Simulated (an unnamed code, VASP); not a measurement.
**GaAs: VASP beside the unnamed code**

Contents of INCAR:

```
ALGO     = Normal         # electronic algorithm
EDIFF    = 1E-6           # SCF threshold, eV
EDIFFG   = -0.04          # ionic threshold
ENCUT    = 600            # plane-wave cutoff, eV
GGA      = PE             # functional
IBRION   = 2              # ionic algorithm
ISIF     = 3              # what is computed and relaxed
ISMEAR   = 0              # smearing method
LASPH    = T              # aspherical terms in the spheres
LCHARG   = F              # write CHGCAR
LREAL    = F              # projectors in reciprocal space
LWAVE    = F              # write WAVECAR
NELM     = 100            # most SCF steps
NSW      = 90             # ionic steps
PREC     = Accurate       # precision mode
SIGMA    = 0.1            # smearing width, eV
```

The input KPOINTS:

```
k-points
0
Gamma
  6 6 4
```

Contents of POSCAR:

```
GaAs
1.0
    3.5810807900      0.0000000000      0.0000000000
    0.0000000000      3.5810807900      0.0000000000
    0.0000000000      0.0000000000      6.2965360700
Ga As
2 2
Direct
    0.5000000000      0.0000000000      0.0000000000
    0.0000000000      0.5000000000      0.5000000000
    0.0000000000      0.0000000000      0.2500000000
    0.0000000000      0.0000000000      0.7500000000
```

Input for the unnamed code:

```yaml
crystal:
  lattice:
    - [3.58108079, 0.0, 0.0]
    - [0.0, 3.58108079, 0.0]
    - [0.0, 0.0, 6.29653607]
  atoms:
    - { symbol: Ga, position: [0.5, 0.0, 0.0] }
    - { symbol: Ga, position: [0.0, 0.5, 0.5] }
    - { symbol: As, position: [0.0, 0.0, 0.25] }
    - { symbol: As, position: [0.0, 0.0, 0.75] }
basis:
  ecutwfc: 420
kpoints:
  mp_grid: { grid: [6, 6, 4] }
hamiltonian:
  xc: pbe
scf:
  occupations: { method: gaussian, width: 0.1 }
  lower_state_search: "off"
output:
  forces: true
  stress: true
  eigenvalues: true
relax:
  adjacent_minimum: "off"
  f_tol: 0.04
  max_steps: 70
  cell: { stress_tol: 0.4 }
```

Alike in both runs: task relaxation of cell and atoms; functional PBE; k mesh 6 × 6 × 4; occupations gaussian, width 0.1 eV; no spin polarisation.

```csv
,VASP,unnamed code
version,VASP 6.6.1,unnamed code
potentials or method,"VASP PAW PBE potentials, release 64 (Ga_d, As)","scalar-relativistic, plane waves, PAW"
plane-wave cutoff (eV),600,420
valence electrons in the cell,36,56
```

The unnamed code gave:

```
gap on the k mesh at the Fermi level, each at its own relaxed structure (eV) : none
relaxed volume (Å³/atom)                                                     : 24.52
relaxed cell length with the largest relative difference (Å)                 : 6.915
energy change over the relaxation (meV/atom)                                 : -202
```

**Question.** Which values does VASP return?

**Answer.** gap on the k mesh at the Fermi level, each at its own relaxed structure (eV): none; relaxed volume (Å³/atom): 24.62; relaxed cell length with the largest relative difference (Å): 6.934; energy change over the relaxation (meV/atom): -208.

A gap of «none» marks a metal or a gap that the smearing closes. The two sets of potentials don't hold the same shells in valence.

Caveats: the volume moved by over 15 %.

Cost of the runs:

|  | VASP | unnamed code |
| --- | --- | --- |
| wall time | not given | 24 s |
| run on | 1 core | 1 thread |
| processor | AMD EPYC 7R43 (Zen 3) | AMD EPYC 7R43 (Zen 3) |
| launch command | `mpirun -np 1 vasp_std > vasp.out` | `dft run input.yaml --threads 1 --pin off --max-ram 2048MiB --backend cpu --events-out ev --progress --plain --runs-dir out` |

Each run was timed once on a host shared with other jobs, which can slow it. The unnamed code's time covers its whole relaxation, of 5 steps. The unnamed code was a development build. These times show the scale of the cost.
